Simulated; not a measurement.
Computed with DFT PBE, scalar-relativistic, plane waves, PAW. The final run on the 8-atom cell used 420 eV, a Γ-centred 12×12×12 mesh, 0.10 eV smearing and no spin polarisation.

The zero of energy is the elements' standard structures at the same level (N₂ as a molecule); no fitted shifts are applied.

Task: Give a relaxed trial structure of a trigonal metal with formula Zr₃AlN₄, with a formation energy near −1.47 eV/atom and a density near 6.54 g/cm³, in a cell of 8 atoms.

Result: Zr₃AlN₄, space group R-3m (No. 166). Around Zr on a site of symmetry -3m lie 6 N at 2.28 Å and 12 Zr at 3.16–3.24 Å; Zr on a site of symmetry 3m has 6 N at 2.25–2.33 Å, 3 Al at 3.14 Å and 9 Zr at 3.16–3.24 Å; Al is surrounded by 6 N at 2.14 Å, 6 Zr at 3.14 Å and 6 Al at 3.16 Å; N on its first site is surrounded by 6 Zr at 2.25–2.28 Å; 1 more site not described.

```
Zr Al N
1.0
     1.57948    0.91191   10.47460
    -1.57948    0.91191   10.47460
     0.00000   -1.82382   10.47460
Zr Al N
3 1 4
Direct
  0.50000 0.50000 0.50000
  0.25187 0.25187 0.25187
  0.74813 0.74813 0.74813
  0.00000 0.00000 0.00000
  0.87685 0.87685 0.87685
  0.12315 0.12315 0.12315
  0.63121 0.63121 0.63121
  0.36879 0.36879 0.36879
```

- Volume per atom: 11.32 Å³
- Density: 6.54 g/cm³
- Energy over the elements: −1.47 eV/atom
- Gap on the 12×12×12 mesh of the 8-atom cell: 0 eV (a metal)

It was reached by relaxing an invented guess, and it needn't be the stable form of this composition. Other answers may fit too; this one was computed.

A later test with randomly moved atoms came back to the same energy, though modes that don't fit the test's cell weren't probed.

Wall time of the runs with 8 atoms in the input, where recorded: PBE single point, 11 s; PBE cell relaxation (3 runs), 11 to 67 s each. They ran on one thread of Intel Xeon 6975P-C (Granite Rapids). Launch command: `dft run input.yaml --threads 1 --pin off --max-ram 2560MiB --backend cpu --events-out ev --progress --plain --runs-dir out`. The times give a sense of scale, and aren't a controlled comparison. The hosts were shared, so the times are rough. The program was a development build.
